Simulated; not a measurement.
**What DFT gives for YHF2**

```yaml
crystal:
  lattice:
    - [6.19750, 0.00000, 0.00000]
    - [0.00000, 3.77974, 0.00000]
    - [-1.49004, 0.00000, 4.25488]
  atoms:
    - { symbol: F, position: [0.57100, 0.75000, 0.75500] }
    - { symbol: F, position: [0.42900, 0.25000, 0.24500] }
    - { symbol: Y, position: [0.19180, 0.75000, 0.33100] }
    - { symbol: Y, position: [0.80820, 0.25000, 0.66900] }
    - { symbol: F, position: [0.05800, 0.75000, 0.77100] }
    - { symbol: F, position: [0.94200, 0.25000, 0.22900] }
    - { symbol: H, position: [0.58200, 0.75000, 0.98800] }
    - { symbol: H, position: [0.41800, 0.25000, 0.01200] }
```

Level: r2SCAN, no spin polarisation; 500 eV; 5×7×6 Γ-centred mesh; gaussian occupations (width 0.112 eV); the program, fixed geometry.

Question: Where is the largest force?

Answer: The largest is on H7 (and as large on other atoms): 2.59 eV/Å, components (-0.39, 0.00, 2.56). It makes 173° with the line to a nearest neighbour, F1 at 1.03 Å, pointing away from it.

Question: Which element gives electrons and which takes them?

Answer: Bader charges in e: Y +1.79, H +0.11, F -0.95. In the mean Y gives up most and F takes most.

Question: What happens at the Fermi level?

Answer: It is a metal, with about 0.62 states/eV a cell as the mean within 0.25 eV of the Fermi level, mostly Y d (72 %).

Question: What does the stress say?

Answer: The pressure is 3.5 GPa (compression positive), so with the atoms held at these fractions the cell would first expand; the forces are large, so a full relaxation may end otherwise. The principal stresses 0.7, 4.0, 5.8 GPa differ, so its shape would change too.

Origin: a known structure type with other elements, at an estimated volume, so it need not be a known compound. Caveats: atoms or cell far from equilibrium.

Cost: the run behind this (8 atoms in its input) needed 4.1 min (wall time) on one thread (processor not recorded). Launch command: `dft run input.yaml --threads 1 --pin off --max-ram 2560MiB --backend cpu --events-out ev --progress --plain --runs-dir out`. The program was a development build.
